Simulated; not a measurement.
All numbers below come from DFT PBE, scalar-relativistic, plane waves, PAW. Cutoff 420 eV, Γ-centred meshes of about 0.25 Å⁻¹ or finer for metals and 0.3 Å⁻¹ for insulators (2π included), Gaussian smearing. No spin polarisation.

Temperature and zero-point effects are left out.

Compare these two cells of Mg5Te3, each relaxed at this level.

A. Space group Pmmm (No. 47), orthorhombic, a = 4.120 Å, b = 4.371 Å, c = 11.230 Å. Around Mg on a site of symmetry mmm lie 4 Te at 3.00 Å and 4 Mg at 3.41 Å; Mg on a second site of symmetry mmm has 4 Mg at 3.00 Å, 4 Te at 3.02 Å and 4 Mg at 3.71 Å; Mg on a third site of symmetry mmm has 4 Mg at 3.00 Å, 4 Te at 3.11 Å and 4 Mg at 3.64 Å; Mg on a site of symmetry mm2 has 4 Te at 3.11 Å, 2 Te at 3.33 Å, 2 Mg at 3.41 Å and 4 Mg at 3.64–3.71 Å; Te on a site of symmetry mm2 has 8 Mg at 3.02–3.11 Å; 1 more site not described.

B. Space group Pm-3m (No. 221), cubic, a = 6.023 Å. Mg on a site of symmetry 4/mmm has 2 Mg at 3.01 Å and 4 Te at 3.01 Å; Mg on a site of symmetry m-3m is surrounded by 6 Te at 3.01 Å; Mg on a second site of symmetry m-3m has 6 Mg at 3.01 Å; Te is surrounded by 6 Mg at 3.01 Å.

Question: Which would you expect to be lower, and how large is the difference?

Answer: They are level within the accuracy (2 meV/atom apart, with A the lower in these runs). A has space group Pmmm (No. 47), 25.3 Å³/atom and no gap on its mesh; B has space group Pm-3m (No. 221), 27.3 Å³/atom and no gap. Counting Te atoms around Mg (those within 1.25 times the shortest such distance or 1.15 times the sum of covalent radii, 1.27 where that leaves under three; the shortest distance is added where it exceeds 1.18 times the sum of covalent radii; a slash parts the counts of unlike sites), A has Mg 4/6 and B has Mg 4/6/12 from 4.3 Å. Both come from trial cells of a structure search, whose lowest cell (R3m, 30.4 Å³/atom) lies 14 meV/atom below the lower of the two.

For metals, differences of a few meV/atom aren't resolved. These runs have no spin–orbit coupling, which can matter for Te. Cells relaxed within their symmetry can be saddle points. Some structure types and database cells were kept out of the candidates from the start, so a known form may be missing.

Time and hardware: 3 of the runs behind this (PBE cell relaxation; inputs of 8 atoms) needed 54 s to 6.5 min of wall time each, on one thread of Intel Xeon Platinum 8259CL (Skylake/Cascade Lake). Launch command: `dft run input.yaml --threads 1 --pin off --max-ram 2560MiB --backend cpu --events-out ev --progress --plain --runs-dir out`. The hosts were shared, so the times are rough. The program was a development build.
